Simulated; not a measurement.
An ordered 4-atom cell of Ga2SbN on the zincblende lattice (R3m), relaxed with r2SCAN. Space group R3m (No. 160), trigonal; conventional cell a = 3.724 Å, c = 19.340 Å, 19.35 Å³ an atom. N is surrounded by 4 Ga at 1.93–2.20 Å; Sb is surrounded by 4 Ga at 2.54–2.70 Å; Ga is surrounded by 3 N at 2.20 Å and 1 Sb at 2.70 Å; Ga is surrounded by 1 N at 1.93 Å and 3 Sb at 2.54 Å.

```
CELL_PARAMETERS angstrom
1.86183 1.07493 6.44658
-1.86183 1.07493 6.44658
0.00000 -2.14985 6.44658
ATOMIC_POSITIONS crystal
N 0.00124 0.00124 0.00124
Sb 0.50410 0.50410 0.50410
Ga 0.64366 0.64366 0.64366
Ga 0.10100 0.10100 0.10100
```

The questions ask for values computed with an electronic-structure code on this geometry. No magnetic order. The prototype was imposed, so other structures may be more stable.

(1) Is there a gap with PBE, and of what kind?

(2) How does the gap change from PBE to PBE+SOC (8×8×8)?

(3) What does r2SCAN give for the gap (8×8×8 mesh)?

(4) What do these levels agree on?

Answers

(1) PBE gives no gap: the lowest nominally empty band dips 1.54 eV below the top of the last filled one (its bottom at Γ–S₀ (0.36 of the way from Γ), the top at Γ), so the cell is a metal or semimetal at this level.

(2) With PBE+SOC the bands overlap by 1.25 eV (counted from 1, band 46 peaks at Γ and band 47 bottoms out at Γ–S₀ (0.36 of the way from Γ)): no gap.

(3) r2SCAN gives no gap: the lowest nominally empty band dips 1.53 eV below the top of the last filled one (its bottom at Γ–S₀ (0.36 of the way from Γ), the top at Γ), so the cell is a metal or semimetal at this level.

(4) No level opens a gap, but no hybrid is among them, and semilocal functionals can close a real gap.

Only the levels marked +SOC include spin-orbit coupling.

Where an edge lies off the special points, it is a point of the mesh or the k point where a search put PBE's edge or least direct gap, reused for the other functionals, whose own edges may lie a little apart.

Run times: 5 timed runs behind this (inputs of 4 atoms) needed 13 to 98 s of wall time each (median 65 s), on 2 threads of Arm Neoverse V1. Among them: PBE band structure, 13 s; r2SCAN single point, 19 s; PBE relaxation, 90 s; r2SCAN relaxation, 98 s. Launch command: `dft run input.yaml --threads 2 --pin off --max-ram 2211MiB --backend cpu --events-out ev --progress --plain --runs-dir out`. The times give a sense of scale, and aren't a controlled comparison. The hosts were shared, and the program was a development build.
